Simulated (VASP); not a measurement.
TiPbO4:

```
Ti Pb O
1.0
     0.00000    3.50119    3.50119
     3.50119    0.00000    3.50119
     3.50119    3.50119    0.00000
Ti Pb O
1 1 4
Direct
  0.75000 0.75000 0.75000
  0.50000 0.50000 0.50000
  0.12502 0.62495 0.12502
  0.12502 0.12502 0.12502
  0.62495 0.12502 0.12502
  0.12502 0.12502 0.62495
```

The cell was built by a generator and needn't be a form met in nature.

| Quantity | Value |
| --- | --- |
| Program | VASP 6.6.1 |
| Task | relaxation of cell and atoms |
| Functional | PBE |
| Potentials or basis | VASP PAW PBE potentials, release 64 (Ti_sv, Pb_d, O) |
| Cutoff | 520 eV |
| k mesh | 4 × 4 × 4 |
| Occupations | gaussian, width 0.15 eV |
| Spin | no spin polarisation |

At the start: pressure -16.8 GPa; volume 14.31 Å³/atom.

Q: Where does the relaxation end?

A: Over 4 steps the energy falls by 179.1 meV/atom and the volume is 11.50 Å³/atom (-19.6 %); space group F-43m (No. 216, to 0.05 Å).

The path:
```tsv
step	energy change (eV)	largest force (eV/Å)	pressure (GPa)	volume (Å³)
1	0.0000	0.1236	-16.81	85.84
2	-1.0709	0.1251	0.96	68.50
3	-1.0725	0.1249	0.03	69.00
4	-1.0744	0.0217	0.04	69.00
```

Final structure:
```cif
data_structure
_symmetry_space_group_name_H-M 'P 1'
_symmetry_Int_Tables_number 1
_cell_length_a 4.6037
_cell_length_b 4.6037
_cell_length_c 4.6037
_cell_angle_alpha 60.000
_cell_angle_beta 60.000
_cell_angle_gamma 60.000
_cell_volume 69.00
loop_
_atom_site_label
_atom_site_type_symbol
_atom_site_fract_x
_atom_site_fract_y
_atom_site_fract_z
_atom_site_occupancy
Ti1 Ti 0.75000 0.75000 0.75000 1
Pb1 Pb 0.50000 0.50000 0.50000 1
O1 O 0.12401 0.62797 0.12401 1
O2 O 0.12401 0.12401 0.12401 1
O3 O 0.62797 0.12401 0.12401 1
O4 O 0.12401 0.12401 0.62797 1
```

Caveat: the k mesh is coarse (spacing up to 0.39 Å⁻¹), so the values aren't converged; the volume moved by over 15 % at a fixed basis, so the end points are rough.

The PBE cell relaxation behind this (6 atoms in its input) took 56 s of wall time on one MPI rank of Intel Xeon 6975P-C (Granite Rapids). Launch command: `mpirun -np 1 vasp_std > vasp.out`. The host was shared with other jobs.
